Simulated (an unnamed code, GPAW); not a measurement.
# ScAlN2 with PBE in single-zeta orbitals from a Python script

These are simulated results from GPAW 26.7.0, not measurements. The cell was built from a prototype and was relaxed with r2SCAN in plane waves (unnamed code). It may be hypothetical. All runs are without spin polarisation.

The symmetry is R-3m (No. 166, trigonal); a = 3.037 Å, c = 14.746 Å in the conventional setting, 9.82 Å³ an atom. Sc is surrounded by 6 N at 2.20 Å; Al is surrounded by 6 N at 2.09 Å; N is surrounded by 3 Al at 2.09 Å and 3 Sc at 2.20 Å.

The basis is minimal: single zeta, one radial function for each shell that the log's basis lists. It describes the filled bands fairly and the empty ones poorly.

run.py reads:

```python
import json
from ase import Atoms
from gpaw import GPAW, PW, FermiDirac

atoms = Atoms(['Sc', 'Al', 'N', 'N'],
              cell=[[1.518466, 0.876686, 4.915387], [-1.518466, 0.876686, 4.915387], [0.0, -1.753373, 4.915387]],
              scaled_positions=[[1.0, 0.0, -0.0], [0.5, 0.5, 0.5], [0.24331, 0.24331, 0.24331], [0.75669, 0.75669, 0.75669]],
              pbc=True)
calc = GPAW(mode='lcao', basis='sz(dzp)', h=0.2, xc='PBE', kpts={'size': (6, 6, 6), 'gamma': True},
            occupations=FermiDirac(0.02), maxiter=100, legacy_gpaw=True, txt='gpaw.txt')
atoms.calc = calc
res = {'energy': atoms.get_potential_energy(force_consistent=True)}
res['electrons'] = calc.get_number_of_electrons()
res['k'] = calc.get_ibz_k_points().tolist()
res['levels'] = [calc.get_eigenvalues(kpt=i).tolist() for i in range(len(res['k']))]
points = [[0.0, 0.0, 0.0], [0.5, 0.5, 0.5], [0.812126, 0.187874, 0.5], [0.5, -0.187874, 0.187874], [0.5, 0.0, 0.0], [0.343937, -0.343937, 0.0], [0.656063, 0.0, 0.343937], [0.5, 0.0, 0.5], [0.0, 0.5, 0.5], [0.531213, 0.0, 0.468787]]
bands = calc.fixed_density(kpts=points, symmetry='off', txt='bands.txt')
res['points'] = [bands.get_eigenvalues(kpt=i).tolist() for i in range(len(points))]
json.dump(res, open('results.json', 'w'))
print('free energy (eV):', round(res['energy'], 5))
```

Command: `python run.py`.

The log gpaw.txt, trimmed of paths, versions and times, then the last line on the terminal. An iter line gives the energy in eV and the logarithms of the changes of orbitals (plane waves alone) and density (c: converged):

```
___ ___ ___ _ _ _
 |   |   |_  | | | |

 | | | | | . | | | |

 |__ |  _|___|_____|  26.7.0
 |___|_|

Input parameters:
  basis: sz(dzp)
  h: 0.2
  kpts: {gamma: True,
         size: (6, 6, 6)}
  maxiter: 100
  mode: lcao
  occupations: {fixmagmom: False,
                name: fermi-dirac,
                width: 0.02}
  xc: PBE

System changes: positions, numbers, cell, pbc, initial_charges, initial_magmoms

Initialize ...

species:
  Sc:
    name:    Scandium
    Z:       21.0
    valence: 11
    core:    10
    charge:  0.0  # [|e|]
    compensation charges:
      type: gauss
      rc: 0.39  # [Å]
      lmax: 2
    cutoffs:
      filter: 2.14  # [Å]
      core: 1.08  # [Å]
    projectors
    | kind |    occ | energy [eV] | rcut [Å] |

    |------|--------|-------------|----------|

    |   3s |  2.000 |     -55.031 |    1.228 |

    |   4s |  2.000 |      -4.183 |    1.228 |

    |   3p |  6.000 |     -33.625 |    1.281 |

    |   4p |  0.000 |      -1.467 |    1.281 |

    |   3d |  1.000 |      -3.233 |    1.196 |

    |    d |        |      23.979 |    1.196 |

    LCAO basis set for Sc:
      Name: sz(dzp)
      Number of radial functions: 5
      Number of spherical harmonics: 13
        l=0, rc=3.6250 Bohr: 3s-sz confined orbital
        l=0, rc=10.2500 Bohr: 4s-sz confined orbital
        l=1, rc=4.1406 Bohr: 3p-sz confined orbital
        l=1, rc=13.3438 Bohr: 4p-sz confined orbital
        l=2, rc=7.4062 Bohr: 3d-sz confined orbital
      Number of RI-basis functions 0

  Al:
    name:    Aluminium
    Z:       13.0
    valence: 3
    core:    10
    charge:  0.0  # [|e|]
    compensation charges:
      type: gauss
      rc: 0.34  # [Å]
      lmax: 2
    cutoffs:
      filter: 1.91  # [Å]
      core: 2.36  # [Å]
    projectors
    | kind |    occ | energy [eV] | rcut [Å] |

    |------|--------|-------------|----------|

    |   3s |  2.000 |      -7.753 |    1.085 |

    |   3p |  1.000 |      -2.712 |    1.085 |

    |    s |        |      19.459 |    1.085 |

    |    p |        |      24.499 |    1.085 |

    |    d |        |       0.000 |    1.085 |

    LCAO basis set for Al:
      Name: sz(dzp)
      Number of radial functions: 2
      Number of spherical harmonics: 4
        l=0, rc=7.8750 Bohr: 3s-sz confined orbital
        l=1, rc=10.4219 Bohr: 3p-sz confined orbital
      Number of RI-basis functions 0

  N:
    name:    Nitrogen
    Z:       7.0
    valence: 5
    core:    2
    charge:  0.0  # [|e|]
    compensation charges:
      type: gauss
      rc: 0.18  # [Å]
      lmax: 2
    cutoffs:
      filter: 1.11  # [Å]
      core: 0.96  # [Å]
    projectors
    | kind |    occ | energy [eV] | rcut [Å] |

    |------|--------|-------------|----------|

    |   2s |  2.000 |     -18.583 |    0.603 |

    |   2p |  3.000 |      -7.089 |    0.529 |

    |    s |        |       8.629 |    0.603 |

    |    p |        |      20.123 |    0.529 |

    |    d |        |       0.000 |    0.577 |

    LCAO basis set for N:
      Name: sz(dzp)
      Number of radial functions: 2
      Number of spherical harmonics: 4
        l=0, rc=4.8594 Bohr: 2s-sz confined orbital
        l=1, rc=6.0625 Bohr: 2p-sz confined orbital
      Number of RI-basis functions 0

Reference energy: -30355.749394  # eV

Spin-paired calculation

Convergence criteria:
 Maximum [total energy] change in last 3 cyles: 0.0005 eV / valence electron
 Maximum integral of absolute [dens]ity change: 0.0001 electrons / valence electron
 Maximum integral of absolute [eigenst]ate change: 4e-08 eV^2 / valence electron
 Maximum number of scf [iter]ations: 100
 (Square brackets indicate name in SCF output, whereas a 'c' in
 the SCF output indicates the quantity has converged.)

Symmetries present (total): 4

  ( 1  0  0)  ( 0  1  0)  ( 0 -1  0)  (-1  0  0)
  ( 0  1  0)  ( 1  0  0)  (-1  0  0)  ( 0 -1  0)
  ( 0  0  1)  ( 0  0  1)  ( 0  0 -1)  ( 0  0 -1)

216 k-points: 6 x 6 x 6 Monkhorst-Pack grid + [1/12,1/12,1/12]
68 k-points in the irreducible part of the Brillouin zone
       k-points in crystal coordinates                weights
   0:     0.00000000    0.00000000    0.00000000          1/216
   1:     0.00000000    0.00000000    0.16666667          2/216
   2:     0.00000000    0.00000000    0.33333333          2/216
   3:     0.00000000    0.00000000    0.50000000          1/216
   4:     0.16666667   -0.16666667    0.00000000          2/216
   5:     0.16666667   -0.16666667    0.16666667          4/216
   6:     0.16666667   -0.16666667    0.33333333          4/216
   7:     0.16666667   -0.16666667    0.50000000          2/216
   8:     0.16666667    0.00000000   -0.33333333          4/216
   9:     0.16666667    0.00000000   -0.16666667          4/216
          ...
  67:     0.50000000    0.50000000    0.50000000          1/216

Wave functions: LCAO
  Diagonalizer: Serial LAPACK
  Atomic Correction: dense with blas
  Data-type: complex

Occupation numbers: Fermi-Dirac:
  width: 0.0200  # eV

Eigensolver
   LCAO using direct dense diagonalizer

Densities:
  Coarse grid: 12*12*12 grid
  Fine grid: 24*24*24 grid
  Total Charge: 0.000000

Density mixing:
  Method: separate
  Backend: msr1
  Linear mixing parameter: 0.05
  old densities: 10
  Width of damping distribution: 1.1
  Damping of long wavelength oscillations: 20

Hamiltonian:
  XC and Coulomb potentials evaluated on a 24*24*24 grid
  Using the PBE Exchange-Correlation functional
  Interpolation: tri-quintic (5. degree polynomial)
  Poisson solver: FastPoissonSolver using
    Stencil: 12*3+1=37 point O(h^6) finite-difference Laplacian
    FFT axes: [np.int64(0), np.int64(1), np.int64(2)]
    FST axes: []

XC parameters: PBE with 2 nearest neighbor stencil

Total number of cores used: 1

Number of atoms: 4
Number of atomic orbitals: 25
Number of bands in calculation: 19
Number of valence electrons: 24
Bands to converge: occupied
Positions:
   0 Sc     1.518466    0.876686    4.915387    ( 0.0000,  0.0000,  0.0000)
   1 Al     0.000000   -0.000001    7.373081    ( 0.0000,  0.0000,  0.0000)
   2 N     -0.000000   -0.000000    3.587888    ( 0.0000,  0.0000,  0.0000)
   3 N     -0.000000   -0.000001   11.158273    ( 0.0000,  0.0000,  0.0000)

Unit cell:
           periodic     x           y           z      points  spacing
  1. axis:    yes    1.518466    0.876686    4.915387    12     0.2158
  2. axis:    yes   -1.518466    0.876686    4.915387    12     0.2158
  3. axis:    yes    0.000000   -1.753373    4.915387    12     0.2158

  Lengths:   5.218750   5.218750   5.218749
  Angles:   33.831292  33.831292  33.831305

Effective grid spacing dv^(1/3) = 0.2832

iter:   1   -31.895726        c
iter:   2   -31.381303        c -0.93
iter:   3   -29.695524        c -0.98
iter:   4   -29.678047        c -1.56
iter:   5   -29.683410        c -1.90
iter:   6   -29.681130c       c -2.42
iter:   7   -29.681067c       c -3.15
iter:   8   -29.681054c       c -3.79
iter:   9   -29.681055c       c -4.74c

Converged after 9 iterations.

Energy contributions relative to reference atoms: (reference = -30355.749394)

Kinetic:        +28.219256
Potential:      -30.510321
External:        +0.000000
XC:             -33.310810
Entropy (-ST):   -0.000000
Local:           +5.920820
SIC:             +0.000000
--------------------------
Free energy:    -29.681055
Extrapolated:   -29.681055

Showing only first 2 kpts
 Kpt  Band  Eigenvalues  Occupancy
  0    10     10.13848    2.00000
  0    11     10.14129    2.00000
  0    12     12.72112    0.00000
  0    13     13.06870    0.00000

  1    10      8.65111    2.00000
  1    11      9.60928    2.00000
  1    12     12.64069    0.00000
  1    13     13.35748    0.00000

Fermi level: 10.51027

Gap: 0.753 eV
Transition (v -> c):
  (s=0, k=0, n=11, [0.00, 0.00, 0.00]) -> (s=0, k=64, n=12, [0.50, 0.50, 0.00])
Direct/indirect transitions are different
Direct gap: 2.434 eV
Transition at: (s=0, k=48, n=11, [0.50, 0.00, 0.00])

free energy (eV): -29.68105
```

The gap in the log is over the mesh alone; results.json adds the listed points. PBE in single-zeta orbitals gives a gap of 0.75 eV. On the same cell, plane-wave PBE (unnamed code, 10×10×10 k points and the special points) gives a gap of 0.76 eV and r2SCAN a gap of 1.18 eV; on shared hosts these took about 5.9 and 13 core-seconds on the 4-atom cell. Semilocal gaps usually lie below measured ones.
